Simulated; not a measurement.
## Two states of VO2

```
V O
1.0
     4.61987    0.00000    0.00000
     0.00000    4.61987    0.00000
     0.00000    0.00000    3.03688
V O
2 4
Direct
  0.00000 0.00000 0.00000
  0.50000 0.50000 0.50000
  0.30400 0.30400 0.00000
  0.69600 0.69600 0.00000
  0.80400 0.19600 0.50000
  0.19600 0.80400 0.50000
```

Method: PBE, with U_eff = 5.46 eV on V d (all-electron-ortho-atomic projectors); PAW, plane waves to 420 eV, 5×5×8 Γ-centred mesh, gaussian occupations (width 0.0312 eV), atoms fixed.

State A: V1 up, V2 down (collinear spin). State B: V1 up, V2 up (collinear spin).

Problem. Compare the two self-consistent states.

Solution. State B is lower by 6.5 meV an atom at zero smearing.

```tsv
state	free energy (meV/atom)	largest moment in a small sphere (μB)	net moment (μB/cell)	gap on mesh (eV)	pressure (GPa)	largest force (eV/Å)
A	6.5	0.89	0.00	1.46	-10.6	0.25
B	0.0	0.94	2.00	1.09	-10.4	0.24
```

Origin: a known structure type with other elements, at an estimated volume, so it need not be a known compound. Caveats: atoms or cell far from equilibrium; an odd or shifted mesh can miss the band edges, so this level's true gap may be smaller.

Time and hardware: of two timed runs behind this (inputs of 6 atoms), the shorter took 97 s of wall time and the longer 1.7 min, on one thread of AMD EPYC 7R43 (Zen 3). Launch command: `dft run input.yaml --threads 1 --pin off --max-ram 2560MiB --backend cpu --events-out ev --progress --plain --runs-dir out`. The hosts were shared with other jobs. The program was a development build.
